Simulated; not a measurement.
Rocksalt AlN, relaxed with r2SCAN, was run under altered settings. All numbers are computed, without spin polarisation but where a row says otherwise.

```
CELL_PARAMETERS angstrom
0.00000 2.01887 2.01887
2.01887 0.00000 2.01887
2.01887 2.01887 0.00000
ATOMIC_POSITIONS crystal
Al 0.00000 0.00000 0.00000
N 0.50000 0.50000 0.50000
```

The base run's other keys:
```yaml
kpoints:
  mp_grid: { grid: [8, 8, 8] }
hamiltonian:
  xc: pbesol
scf:
  occupations: { method: fixed }
  n_extra_bands: 4
```

It takes 6 iterations with 331 plane waves at 420 eV and 29 k points, and leaves a mean stress of +1.47 GPa. The gap over this mesh is 4.599 eV.

Outcomes, with energy and stress as changes against the base:
```tsv
setting	outcome	ΔF (meV/atom)	Δ mean stress (GPa)	gap on the mesh (eV)	iterations
scf.mixing.beta: -0.3	refused	–	–	–	–
scf.occupations: methfessel_paxton 0.2	converged	0.0	0.00	4.599	5
kpoints.mp_grid.grid: [2, 4, 6]	converged, warned	+196	+1.24	4.462	6
basis.ecutwfc: 900	converged	-2.7	+0.01	4.598	6
scf.occupations: fermi_dirac 0.001	converged	0.0	0.00	4.599	6
scf.max_iter: 3	not converged	–	–	–	3
basis.ecutrho_ratio: 12	converged	0.0	0.00	4.599	6
hamiltonian.dispersion: d2	refused	–	–	–	–
magnetization.initial_magnetization: 2.0	refused	–	–	–	–
scf.mixing.preconditioner: none	converged	0.0	0.00	4.599	6
hamiltonian.xc: lda	converged	–	-6.80	4.512	6
hamiltonian.xc: r2scan (cutoff then 500 eV)	converged	–	-1.48	5.522	6
```
A dash marks a value that wasn't obtained or can't be compared. Stress is positive in compression. Its mean hides that meshes of lower symmetry stress the axes unequally.

- scf.mixing.beta: -0.3. The input is refused before any iteration. Error: invalid value for `scf.mixing.beta`: must be finite and in (0, 1]; got -0.3
- kpoints.mp_grid.grid: [2, 4, 6]. The free energy moves by +196 meV an atom, the mean stress by +1.24 GPa (single components by up to 6.8) and the gap on the mesh by -0.136 eV (to 4.462). The mesh breaks the crystal's symmetry, so the stress, and any force that symmetry no longer fixes, lose it too. The mesh is too coarse. Warned: symmetry narrowed by mesh.
- basis.ecutwfc: 900. 965 plane waves in place of 331. The free energy moves by -2.7 meV an atom, the mean stress by +0.01 GPa and the gap on the mesh by 0.000 eV (to 4.598). The base cutoff was converged to that degree.
- scf.max_iter: 3. No converged result was reached. It stopped after 3 iterations; the base needs 6. Nothing that it printed is a property of the solid. Error: did not converge after 3 iterations: dr2 = 3.57e-5 (threshold 1.00e-7), under the density mixer `msr1`, which `scf.mixing.algorithm: auto` chose by the deck's other keys (type `scf.mixing.algorithm: msr1` to keep it) […]
- hamiltonian.dispersion: d2. The program doesn't start. Error: YAML parse error: line 13 column 15: hamiltonian.dispersion: `d2` is not `none`, `rvv10`, `d3bj`, `d3bjatm`, `d4` or a map `{method: …, s8: …, a1: …, a2_bohr: …}` (numbers without units, a2 in bohr) or `{method: …, functional: …}`
- magnetization.initial_magnetization: 2.0. The program doesn't start. Error: inconsistent input (scf.occupations.method, magnetization): a σ = 0 step fill (method: fixed, or a smearing width below the step floor) with no hard lock on the total moment puts the same N_el/2 bands in each spin channel, which gives a total moment of zero, but the starting moments sum to +2.0000 μB […]
- hamiltonian.xc: lda. The mean stress moves by -6.80 GPa and the gap on the mesh by -0.086 eV (to 4.512). It's another functional on the same cell, so totals aren't comparable.
- hamiltonian.xc: r2scan. The cutoff follows the functional, from 420 to 500 eV. The mean stress moves by -1.48 GPa and the gap on the mesh by +0.923 eV (to 5.522). It's another functional on the same cell, so totals aren't comparable.

Within 1 meV an atom, 0.1 GPa and 0.005 eV of the base stay: scf.occupations: methfessel_paxton 0.2; scf.occupations: fermi_dirac 0.001; basis.ecutrho_ratio: 12; scf.mixing.preconditioner: none.

Timing: 10 of the runs behind this (inputs of 2 atoms; 1 unconverged or failed) lasted 0.31 to 0.76 s of wall time each (median 0.4 s), on 4 threads (processor not recorded). For example: PBEsol single point, 0.39 s. Launch command: `dft run input.yaml --threads 4 --pin off --max-ram 3686MiB --backend cpu --events-out ev --progress --plain --runs-dir out`. The program was a development build.
